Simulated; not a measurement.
# NaCrO2 (P-1): relaxation of the atoms with PBE

Aim: the relaxation of the atoms of NaCrO2 with PBE.

Everything below comes from runs of the program. Logs are shortened: lines on timing, memory, paths and dates and some standing lists are left out, and cuts for length are marked.

## (1) The cell of the first run

The typed cell holds 4 atoms: a = 5.702 Å, b = 5.720 Å, c = 5.711 Å, α = 30.95°, β = 29.92°, γ = 30.44°.

The cell was built by a generator and isn't the measured one.

## (2) Relaxation of the atoms, PBE, collinear spin, ferromagnetic start (strained by -4 %)

The input, input.yaml:

```yaml
crystal:
  lattice:
    - [1.4817490908, 0.8355007854, 5.44215524]
    - [-1.5163683692, 0.8954631346, 5.44215524]
    - [0.0346192786, -1.73096393, 5.44215524]
  atoms:
    - { symbol: Na, position: [0.5, 0.5, 0.5] }
    - { symbol: Cr, position: [0.0, 0.0, 0.0], spin: 3.0 }
    - { symbol: O, position: [0.2667, 0.2667, 0.2667] }
    - { symbol: O, position: [0.7333, 0.7333, 0.7333] }
hamiltonian:
  xc: pbe
  pseudopotentials: { kind: paw }
magnetization:
  spin_polarized: true
kpoints:
  mp_grid: { grid: [7, 7, 7] }
scf:
  occupations: { method: fermi_dirac, width: 0.05 }
output:
  forces: true
  stress: true
  eigenvalues: true
relax:
  f_tol: 0.01
  max_steps: 40
```

Potentials or basis: built-in PAW.

Started as:

```sh
dft run input.yaml --threads 2 --pin off --max-ram 5632MiB --backend cpu --events-out ev --progress --plain --runs-dir out
```

Output:

```text
Warning: output.stress: scf.convergence.dr2_threshold = 1e-7 eV (the SCF's general default) is looser than the 4e-10 eV advised for a printed stress (1e-10 eV for each atom of the cell: 4). What an SCF threshold leaves in a stress goes as its square root, and in the free energy as the threshold itself, and one threshold admits the most on a small cell: of the crystals measured, under no hybrid functional and no lock of the moments, on runs that ended without the residual-converged pass, on stresses that held no estimate of that error, the worst erred by over 100 MPa in a component at 1e-7 eV an atom and by under 5 at 1e-10. Every solve of this run answers to scf.convergence.dr2_threshold, and the tensor of one is reported: a single SCF on the reported geometry and on this run's grids (its basis.xc_grid and basis.ecutrho_ratio typed), with scf.convergence.dr2_threshold at 4e-10 eV or tighter, prints it and tightens no other solve. Else set scf.convergence.dr2_threshold to 4e-10 eV or tighter. The threshold is an SCF's pass mark: one that does not reach it within its budget of iterations ends unconverged, or closes short of it on a stop that the run arms, and scf.convergence.dr2_threshold's page says what that costs each kind of run
Warning: RAYON_NUM_THREADS=2 ignored (pool sized by the plan → 2); use --threads N
basis.fft_grid_basis auto: the FFT boxes are laid along the combinations [[1, 0, -1], [-1, 1, 0], [1, 0, 0]] of the cell's own vectors, 2.946, 2.999 and 5.702 Å long. The dense box has 20×24×40 points. Along the cell's own vectors, as sized, it would have 40×40×40, 3.33 times as many. basis.fft_grid_basis: typed keeps the cell's own vectors: state it where this run's energies or levels are differenced outside the engine with another run's, or held beside a run that keeps those vectors.
Engine: dft, x86_64-unknown-linux-gnu
Pseudopotentials: kind: paw
Pseudopotential: Na, paw, valence charge 9, recommended cutoff 420 eV (normal), Na.paw
Pseudopotential: Cr, paw, valence charge 14, recommended cutoff 420 eV (normal), Cr.paw
Pseudopotential: O, paw, valence charge 6, recommended cutoff 420 eV (normal), O.paw
Functional definition: PBE
  parameter kappa = 0.804
  parameter beta = 0.06672455060314922
  exchange = pbe_x(kappa = kappa, mu = beta*pi^2/3)
  correlation = pbe_c(beta = beta)
Crystal: 4 atoms, lattice volume = 42.347 Å³
Basis set: ecut = 420 eV, 809 PW (Γ), FFT grids on a1−a3, −a1+a2, a1, exchange–correlation on 40×48×80 points (8 copies of the dense FFT grid, shifted against one another)
Bands: 23, of which v1, the nominal top of the filled ones, is band 18 counted from 1 (17 counted from 0)
Symmetry: 2 space group operations
Space group: P-1 (ITA 2), of the structure as read, at distance tolerance 3.5e-5 Å
Magnetic group: BNS 2.4 (UNI 4), of the structure as read, at distance tolerance 3.5e-5 Å
k-points: 172 of 343
Non-local potential: Na, projectors of the file, l = 0: 3, l = 1: 2, l = 2: 1
Non-local potential: Cr, projectors of the file, l = 0: 3, l = 1: 2, l = 2: 3, l = 3: 1
Non-local potential: O, projectors of the file, l = 0: 2, l = 1: 2, l = 2: 1
PAW form: soft (Blöchl's): semilocal exchange-correlation on the pseudo side does not see the compensation charge
PAW one-centre angular grid: Na, 110 points (default); XC on 64 Gauss nodes
PAW one-centre angular grid: Cr, 590 points (default); XC on 64 Gauss nodes
PAW one-centre angular grid: O, 110 points (default); XC on 64 Gauss nodes
Initial density: superposition of atomic densities (chi_scale 0.1, normalization cell, long waves kept (reshape's long-wave potential 0.13 eV rms))
Starting moments: Σ|m| = 3 μB on 1 of 4 sites
Initial wavefunctions: pseudopotential atomic-orbital guess
Functional: x = pbe(κ = 0.804, μ = 0.2195149727645171), c = pbe(β = 0.06672455060314922)
SCF iter   1: F=—  HF=-6002.103035 eV  |F-HF|=—  |Δ(HF+E_count)|=         —  Δρ=5.19e-2 (↑5.19e-2 ↓4.38e-2)  dr2=1.88e0  dr2_m=3.45e-1  M=3.000 μB ∫|m|=3.031 μB  β_m=0.30  ethr=3.10e-3  ⟨swp⟩=5.0  Hψ=29072  notcnv=0
Mixer restart at iter 1: flushing history
preconditioner: auto → none  [insulator: Δε(μ)=0.579 eV  Ē_g=15.838 eV  σ=0.050 eV  W_gap=0.99  n_scr=16 (ndim 8)  ℏωp=28.5 eV  f_vac=0.000  D(μ)=0.01/eV (n_scr^D=0)  ε∞_Penn≈4.2]
[... 43 lines left out ...]
SCF converged after 4 iterations
Magnetization: 3.0000 μB (19.0000 up, 16.0000 down)
Absolute magnetization: 3.0482 μB (∫|ρ↑−ρ↓|, with the PAW one-centre terms)
Spin contamination: 0.0188 ħ² per cell (⟨S²⟩ above its minimum at these occupations)
Per-site moments (μB) at R_I (Å): [(0.0007187342903597904, 0.9796796726706929), (2.426084001916951, 0.828550048534807), (0.0203702784747491, 0.828550048534807), (0.020370278474748895, 0.828550048534807)]
Free energy (F): -6001.627686 eV
Harris-Foulkes:  -6001.627686 eV  (|F-HF|=7.87e-9)
Internal energy: -6001.627686 eV  (E = F + TS)
E sigma→0 (E₀):  -6001.627686 eV
Entropy (-TS):   -0.000000 eV (-0.000 meV/atom)
Fermi energy:    10.908409 eV
--- Per-component energies (eV) ---
  E_band       = -416.492927
  E_kinetic    = 812.651296
  E_local      = -3421.313424  (includes V_loc(G=0)·N_el)
  E_nonlocal   = 292.434737
  E_hartree    = 1333.372554
  E_xc         = -326.366645
  E_vxc        = -416.689871  (∫ρ·V_xc dr)
  E_paw        = -1775.110380  (= ΣΔE_a)
  E_vpaw       = -350.323070  (= ΣTr[D̂ρ^β])
  E_aug_tail   = 0.005099  (compensation charges beyond the density's cutoff)
  E_ewald      = -2917.300923
  E_smearing   = -0.000000  (= −TS)
  E_closure    = 0.000000  (closes the sum)
  Σ components = -6001.627686   (vs F -6001.627686, Δ=0.00e0)
--- Forces (eV/Å), atoms counted from 1 ---
  atom   1  Na     0.00000000     0.00000000     0.00000000
  atom   2  Cr     0.00000000     0.00000000     0.00000000
  atom   3  O     -0.00770445     0.00016730    -0.00317364
  atom   4  O      0.00770445    -0.00016730     0.00317364
  max |Σ_I F_I| component: 0.00e0 eV/Å
--- Stress (GPa, compression-positive) ---
        1.612264       4.167940       0.441245
        4.167940       1.737176       0.052786
        0.441246       0.052785      -3.370394
  P = ⅓ Tr σ = -0.0070 GPa (-0.070 kbar)
--- Band table (eV; the first three rows and the last of 344) ---
  k-point 0 ↑: bands = ["-62.6987", "-41.5106", "-34.0568", "-33.9860", "-33.9601", "-13.4523", "-13.3607", "-13.3525", "-9.2771", "-7.8583", "3.5140", "5.0070", "5.2082", "7.3956", "7.7589", "7.9275", "8.9547", "9.0819", "9.9134", "12.7369", "12.8448", "12.9784", "17.1335"]
  k-point 1 ↑: bands = ["-62.6952", "-41.5060", "-34.0514", "-34.0074", "-33.9767", "-13.4359", "-13.4067", "-13.3663", "-9.0733", "-7.8872", "3.8269", "4.8007", "5.2397", "6.6890", "7.3410", "7.6133", "9.2240", "9.4277", "9.9854", "12.3040", "12.7592", "13.8418", "17.9278"]
  k-point 2 ↑: bands = ["-62.6876", "-41.4958", "-34.0742", "-34.0390", "-33.9947", "-13.5172", "-13.3998", "-13.3847", "-8.6004", "-7.9425", "4.2195", "4.7273", "5.1670", "5.4773", "6.8087", "7.3941", "9.2107", "9.7486", "10.0896", "11.9860", "12.7416", "15.5631", "18.6783"]
  k-point 171 ↓: bands = ["-59.6956", "-41.4857", "-31.2368", "-31.1377", "-31.0506", "-13.6061", "-13.4153", "-13.3637", "-8.1258", "-7.8671", "4.1080", "4.9477", "5.8457", "6.0002", "6.7114", "6.9524", "11.7530", "13.0559", "13.2088", "13.8714", "14.1940", "17.4419", "19.2810"]
--- Relaxed structure (4 steps of the walk, 4 accepted, 0 SCFs on fresh bases) ---
  F+E_penalty+E_count = -6001.62768638 eV   max|allowed force component| = 7.704e-3 eV/Å
  atoms:
    - { symbol: Na, position: [0.5, 0.49999999999999994, 0.5] }
    - { symbol: Cr, position: [0.0, 0.0, 0.0] }
    - { symbol: O, position: [0.2657273123845612, 0.2712810855136416, 0.2689495417322317] }
    - { symbol: O, position: [0.7342726876154388, 0.7287189144863584, 0.7310504582677683] }
```

Wall time 34 s (2 threads of Intel Xeon Platinum 8259CL at 2.50GHz (Skylake/Cascade Lake), shared host); peak memory 0.58 GiB.

Results:

* Free energy: -6001.6277 eV
* Energy gained by relaxing: 4.3 meV/atom
* Ionic steps: 4
* Pressure after relaxing: 0.0 GPa
* Largest force after relaxing: 0.008 eV/Å
* Band gap on the k mesh: 1.43 eV, indirect (least direct gap 1.55 eV)
* Net moment: 3.00 μB per cell
* Absolute moment: 3.05 μB per cell
* Site moments: Na +0.00; Cr +2.43; O +0.02 μB

Forces on the atoms (eV/Å):
```
Na   0.000  0.000  0.000
Cr   0.000  0.000  0.000
O   -0.008  0.000 -0.003
O    0.008  0.000  0.003
```

Stress tensor (GPa, compression positive):
```
 1.61  4.17  0.44
 4.17  1.74  0.05
 0.44  0.05 -3.37
```

Step by step:
```tsv
step	energy change (eV)	largest force (eV/Å)
1	0.0000	0.5247
2	-0.0150	0.1876
3	-0.0172	0.0083
4	-0.0172	0.0083
```

Final structure:
```
Na Cr O
1.0
     1.48175    0.83550    5.44216
    -1.51637    0.89546    5.44216
     0.03462   -1.73096    5.44216
Na Cr O
1 1 2
Direct
  0.50000 0.50000 0.50000
  0.00000 0.00000 0.00000
  0.26573 0.27128 0.26895
  0.73427 0.72872 0.73105
```

Caveat: odd divisions of the mesh miss points on the zone boundary, where band edges often lie, so the gap on the mesh can be too wide; the pressure holds a Pulay correction of +0.6 GPa for the finite cutoff; a cell with one magnetic atom can't hold antiferromagnetic order, which such compounds often take; the thresholds are loose for stress. A k mesh can miss the band edges.
